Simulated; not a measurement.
A trial form of K4TeBr2

Method: DFT PBE, scalar-relativistic, plane waves, PAW. Cutoff 420 eV, Gaussian smearing, Γ-centred meshes. Cell and atoms relax first on a coarse mesh, the cell is then made exact in the group found at 0.06 to 0.08 Å, and last on a converged mesh; the steps can't lower the symmetry of their start. No spin polarisation.

The guess for K4TeBr2 was made by a generator: random cell by space group and Wyckoff sites (I4mm, No. 107). Lengths were set from tabulated atomic sizes, so they are only a guess.

```cif
data_structure
_symmetry_space_group_name_H-M 'I4mm'
_symmetry_Int_Tables_number 107
_cell_length_a 8.6080
_cell_length_b 8.6080
_cell_length_c 7.5821
_cell_angle_alpha 90.000
_cell_angle_beta 90.000
_cell_angle_gamma 90.000
_cell_volume 561.81
loop_
_atom_site_label
_atom_site_type_symbol
_atom_site_symmetry_multiplicity
_atom_site_Wyckoff_symbol
_atom_site_fract_x
_atom_site_fract_y
_atom_site_fract_z
_atom_site_occupancy
K1 K 8 c 0.25273 0.25273 0.06418 1
Te1 Te 2 a 0.00000 0.00000 0.37318 1
Br1 Br 4 b 0.00000 0.50000 0.23594 1
```

Formation energies are uncorrected and refer to the elements' standard structures at the same level. The references include crystalline Br.

Problem. Which structure results?

Solution. The symmetry stays I4mm (No. 107). The volume per atom shrinks by 1.5 %, from 40.1 to 39.5 Å³. The shortest distance goes from 3.31 Å (K–Br) to 3.55 Å (K–Br). Conventional cell: a = 8.361 Å, c = 7.914 Å. K is surrounded by 4 Br at 3.55–3.56 Å, 2 Te at 3.55–3.56 Å and 6 K at 3.96–4.18 Å; around Te lie 8 K at 3.55–3.56 Å and 4 Br at 4.18 Å; Br is surrounded by 8 K at 3.55–3.56 Å, 2 Br at 3.96 Å and 2 Te at 4.18 Å.

```cif
data_structure
_symmetry_space_group_name_H-M 'I4mm'
_symmetry_Int_Tables_number 107
_cell_length_a 8.3609
_cell_length_b 8.3609
_cell_length_c 7.9135
_cell_angle_alpha 90.000
_cell_angle_beta 90.000
_cell_angle_gamma 90.000
_cell_volume 553.19
loop_
_atom_site_label
_atom_site_type_symbol
_atom_site_symmetry_multiplicity
_atom_site_Wyckoff_symbol
_atom_site_fract_x
_atom_site_fract_y
_atom_site_fract_z
_atom_site_occupancy
K1 K 8 c 0.25004 0.25004 0.05047 1
Te1 Te 2 a 0.00000 0.00000 0.30089 1
Br1 Br 4 b 0.00000 0.50000 0.29950 1
```

Problem. How does it come out in energy, and is it a metal?

Solution. The energy over the elements is −1.312 eV/atom and the gap on the 6×6×6 mesh of the 7-atom cell is 0.96 eV.

The last run used Gaussian smearing of 0.02 eV. Spin–orbit coupling, which can matter for Te, is left out. Kohn–Sham gaps at this level usually fall short of measured ones. The missing spin–orbit coupling can work the other way here. The reference forms of Br and Te are held partly by dispersion forces, which this level lacks. Symmetry constrained the relaxation, so the result can be a saddle point. Another cell of the same search, in Cmmm, lies 76 meV/atom lower, so this cell isn't the stable form at this level.

Cost: 3 of the runs behind this (PBE cell relaxation; inputs of 7 atoms) took 15 s to 2.4 min of wall time each, on one thread of Intel Xeon Platinum 8488C (Sapphire Rapids). Launch command: `dft run input.yaml --threads 1 --pin off --max-ram 2560MiB --backend cpu --events-out ev --progress --plain --runs-dir out`. The hosts were shared with other jobs. The program was a development build.
